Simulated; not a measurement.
Method: DFT PBE, scalar-relativistic, plane waves, PAW. All cells share a 420 eV cutoff and Γ-centred k meshes spaced about 0.3 Å⁻¹ or finer (0.25 for metals, 2π included). No spin polarisation in the final relaxations.

Each of these unrelaxed guesses is relaxed in cell and atoms within its symmetry. A guess keeps its type if space group and coordination stay and the shape of the cell changes little (axis ratios within about 15 %, angles within 6°); the volume may change.

1. Na4ICl3

```cif
data_structure
_symmetry_space_group_name_H-M 'Cmmm'
_symmetry_Int_Tables_number 65
_cell_length_a 8.4697
_cell_length_b 11.9613
_cell_length_c 4.2239
_cell_angle_alpha 90.000
_cell_angle_beta 90.000
_cell_angle_gamma 90.000
_cell_volume 427.92
loop_
_atom_site_label
_atom_site_type_symbol
_atom_site_symmetry_multiplicity
_atom_site_Wyckoff_symbol
_atom_site_fract_x
_atom_site_fract_y
_atom_site_fract_z
_atom_site_occupancy
Na1 Na 4 i 0.50000 0.24524 0.00000 1
Na2 Na 4 h 0.74085 0.00000 0.50000 1
I1 I 2 b 0.50000 0.00000 0.00000 1
Cl1 Cl 4 f 0.25000 0.75000 0.50000 1
Cl2 Cl 2 a 0.00000 0.00000 0.00000 1
```

2. Na4ICl3

```cif
data_structure
_symmetry_space_group_name_H-M 'P-4m2'
_symmetry_Int_Tables_number 115
_cell_length_a 4.5870
_cell_length_b 4.5870
_cell_length_c 12.9186
_cell_angle_alpha 90.000
_cell_angle_beta 90.000
_cell_angle_gamma 90.000
_cell_volume 271.82
loop_
_atom_site_label
_atom_site_type_symbol
_atom_site_symmetry_multiplicity
_atom_site_Wyckoff_symbol
_atom_site_fract_x
_atom_site_fract_y
_atom_site_fract_z
_atom_site_occupancy
Na1 Na 2 g 0.50000 0.00000 0.60787 1
Na2 Na 2 g 0.50000 0.00000 0.13068 1
I1 I 1 d 0.00000 0.00000 0.50000 1
Cl1 Cl 2 f 0.50000 0.50000 0.26162 1
Cl2 Cl 1 a 0.00000 0.00000 0.00000 1
```

3. Na4ICl3

```cif
data_structure
_symmetry_space_group_name_H-M 'I4/mmm'
_symmetry_Int_Tables_number 139
_cell_length_a 5.9141
_cell_length_b 5.9141
_cell_length_c 11.8396
_cell_angle_alpha 90.000
_cell_angle_beta 90.000
_cell_angle_gamma 90.000
_cell_volume 414.11
loop_
_atom_site_label
_atom_site_type_symbol
_atom_site_symmetry_multiplicity
_atom_site_Wyckoff_symbol
_atom_site_fract_x
_atom_site_fract_y
_atom_site_fract_z
_atom_site_occupancy
Na1 Na 4 c 0.50000 0.00000 0.00000 1
Na2 Na 4 e 0.00000 0.00000 0.25110 1
I1 I 2 a 0.00000 0.00000 0.00000 1
Cl1 Cl 2 b 0.50000 0.50000 0.00000 1
Cl2 Cl 4 d 0.00000 0.50000 0.25000 1
```

4. Rb2ZrH4

```cif
data_structure
_symmetry_space_group_name_H-M 'Amm2'
_symmetry_Int_Tables_number 38
_cell_length_a 4.1402
_cell_length_b 4.1758
_cell_length_c 15.2341
_cell_angle_alpha 90.000
_cell_angle_beta 90.000
_cell_angle_gamma 90.000
_cell_volume 263.38
loop_
_atom_site_label
_atom_site_type_symbol
_atom_site_symmetry_multiplicity
_atom_site_Wyckoff_symbol
_atom_site_fract_x
_atom_site_fract_y
_atom_site_fract_z
_atom_site_occupancy
Rb1 Rb 2 b 0.50000 0.50000 0.39642 1
Rb2 Rb 2 a 0.00000 0.00000 0.10088 1
Zr1 Zr 2 b 0.50000 0.50000 0.19578 1
H1 H 2 b 0.50000 0.50000 0.04545 1
H2 H 2 a 0.00000 0.00000 0.43600 1
H3 H 2 b 0.50000 0.00000 0.25698 1
H4 H 2 a 0.00000 0.50000 0.25449 1
```

Task: Which guesses survive the relaxation?

Result: Guesses 1, 2 and 3 keep their type.

| guess | kept | start group | end group | V start (Å³/atom) | V end | b/a and c/a, end over start | nearest neighbours start | nearest neighbours end |
| --- | --- | --- | --- | --- | --- | --- | --- | --- |
| 1 | yes | Cmmm | Cmmm | 26.7 | 26.1 | 1.00, 1.00 | Cl 6, I 6, Na 6 | Cl 6, I 6, Na 6 |
| 2 | yes | P-4m2 | P-4m2 | 34.0 | 33.7 | 1.00, 0.93 | Cl 4, I 4, Na 4 | Cl 4, I 4, Na 4 |
| 3 | yes | I4/mmm | I4/mmm | 25.9 | 26.4 | 1.00, 0.98 | Cl 6, I 6, Na 6 | Cl 6, I 6, Na 6 |
| 4 | no | Amm2 | Amm2 | 18.8 | 18.6 | 0.99, 1.64 | H 1/2/6, Rb 11/14, Zr 5 | H 1/2/6, Rb 6/8, Zr 5 |

Neighbours count within 15 % of an atom's shortest distance; end groups are read at 0.02 Å (0.05 Å in metals).

These runs have no spin–orbit coupling, which can matter for I. With atoms moved at random, Na4ICl3 Cmmm and Na4ICl3 I4/mmm came back. Without a clear test, and held by symmetry: Na4ICl3 P-4m2 and Rb2ZrH4 Amm2.

In counts of neighbours, a slash parts the counts of unlike sites.

Cost: 8 of the runs behind this (PBE cell relaxation; inputs of 7 to 8 atoms) needed 40 s to 14 min of wall time each (median 2.6 min), on one thread of AMD EPYC (Zen 3) or Intel Xeon at 2.5 GHz (Skylake/Cascade Lake). Launch command: `dft run input.yaml --threads 1 --pin off --max-ram 2560MiB --backend cpu --events-out ev --progress --plain --runs-dir out`. The hosts were shared, so the times are rough. The program was a development build.
